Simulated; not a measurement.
Theory: DFT PBE, scalar-relativistic, plane waves, PAW. Settings: cutoff 420 eV, Γ-centred meshes spaced at most about 0.3 Å⁻¹, and about 0.25 Å⁻¹ or finer for metals (2π included), Gaussian smearing. No spin polarisation.

All energies are static (0 K, no zero-point motion).

Two forms of Rb4O were relaxed alike.

A.

```cif
data_structure
_symmetry_space_group_name_H-M 'I4/mmm'
_symmetry_Int_Tables_number 139
_cell_length_a 11.5120
_cell_length_b 11.5120
_cell_length_c 3.8117
_cell_angle_alpha 90.000
_cell_angle_beta 90.000
_cell_angle_gamma 90.000
_cell_volume 505.15
loop_
_atom_site_label
_atom_site_type_symbol
_atom_site_symmetry_multiplicity
_atom_site_Wyckoff_symbol
_atom_site_fract_x
_atom_site_fract_y
_atom_site_fract_z
_atom_site_occupancy
Rb1 Rb 8 j 0.70430 0.50000 0.00000 1
O1 O 2 a 0.00000 0.00000 0.00000 1
```

B.

```cif
data_structure
_symmetry_space_group_name_H-M 'I-43m'
_symmetry_Int_Tables_number 217
_cell_length_a 8.8269
_cell_length_b 8.8269
_cell_length_c 8.8269
_cell_angle_alpha 90.000
_cell_angle_beta 90.000
_cell_angle_gamma 90.000
_cell_volume 687.74
loop_
_atom_site_label
_atom_site_type_symbol
_atom_site_symmetry_multiplicity
_atom_site_Wyckoff_symbol
_atom_site_fract_x
_atom_site_fract_y
_atom_site_fract_z
_atom_site_occupancy
Rb1 Rb 8 c 0.16720 0.16720 0.16720 1
O1 O 2 a 0.00000 0.00000 0.00000 1
```

Question: Which would you expect to be lower, and how large is the difference?

Answer: B is lower, by 119 meV/atom. A has space group I4/mmm (No. 139), 50.5 Å³/atom and no gap on its mesh; B has space group I-43m (No. 217), 68.8 Å³/atom and no gap. Counting Rb atoms around O (those within 1.25 times the shortest such distance or 1.15 times the sum of covalent radii), A has O 8 and B has O 4. The lower one is the more open, so pressure narrows the difference. In A, around Rb lie 2 O at 3.03 Å, 2 Rb at 3.33 Å, 2 Rb at 3.81 Å and 1 Rb at 4.70 Å; around O lie 8 Rb at 3.03 Å and 2 O at 3.81 Å. In B, Rb is surrounded by 1 O at 2.56 Å and 3 Rb at 4.17 Å; O is surrounded by 4 Rb at 2.56 Å. Both come from invented guesses. Shaken at random and relaxed again, B came back. Checks on B: no imaginary mode at Γ (other wave vectors untested).

A magnetic state wasn't ruled out in cells without spin, among them I4/mmm, I-43m. Cells without such a test can be saddle points.
